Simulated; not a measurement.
# MgZnO2 (ordering on rocksalt): the band gap by level of theory

All numbers come from an electronic-structure code. Spin-unpolarised throughout. Whether this structure exists isn't addressed.

Structure: MgZnO2 as one 4-atom ordering (P4/mmm) on the rocksalt lattice, at its r2SCAN minimum. Mg is surrounded by 6 O at 2.12 Å; O is surrounded by 2 Mg at 2.12 Å and 4 Zn at 2.12 Å; Zn is surrounded by 6 O at 2.12 Å; O is surrounded by 2 Zn at 2.12 Å and 4 Mg at 2.12 Å.

Space group P4/mmm (No. 123). a = 2.999 Å, b = 2.999 Å, c = 4.234 Å, α = 90.00°, β = 90.00°, γ = 90.00°
```tsv
atom	site	symmetry	x	y	z
Mg	1a	4/mmm	0.0000	0.0000	0.0000
O	1b	4/mmm	0.0000	0.0000	0.5000
Zn	1d	4/mmm	0.5000	0.5000	0.5000
O	1c	4/mmm	0.5000	0.5000	0.0000
```

Relaxed lattice by functional, symmetry kept:
```json
{"functional": "PBE", "k mesh": "8×8×6", "a (Å)": "3.039", "c (Å)": "4.288", "volume (Å³/atom)": "9.90"}
{"functional": "r2SCAN", "k mesh": "8×8×6", "a (Å)": "2.999", "c (Å)": "4.234", "volume (Å³/atom)": "9.52"}
```

Band edges at fixed r2SCAN geometry:
```tsv
level	k mesh	gap (eV)	kind	edges	least direct gap (eV)	rough cost
PBE	8×8×6	1.66	indirect	R → Γ	2.96	6 core-seconds
r2SCAN	8×8×6	2.34	indirect	R → Γ	3.70	11 core-seconds
HSE06	6×6×4	3.50	indirect	R → Γ	4.70	100 core-seconds
PBE0	6×6×4	4.21	indirect	R → Γ	5.41	100 core-seconds
```
PBE: smearing of 0.02 eV; the others have fixed occupations.
Wave cutoffs: 420 eV, 500 eV (r2SCAN).
Costs come from shared machines and give only the order; PBE's includes the band path. The runs had 2 threads of Arm Neoverse V1 (shared host).

HSE06 gives an indirect gap of 3.50 eV, from R to Γ; the least direct gap is 4.70 eV at Γ. With r2SCAN, at Γ the top three valence levels group as 2+1 from the top, spread over 21 meV.

r2SCAN covers 37 % of the step from PBE to HSE06, while HSE06 needs about 9 times r2SCAN's cost (on a coarser mesh). Among these functionals the gap stays indirect.

The meshes of the hybrids are coarse, so their gaps aren't converged to the digits shown.

The splittings at Γ are without spin-orbit coupling, which regroups them where it is of like size or larger.
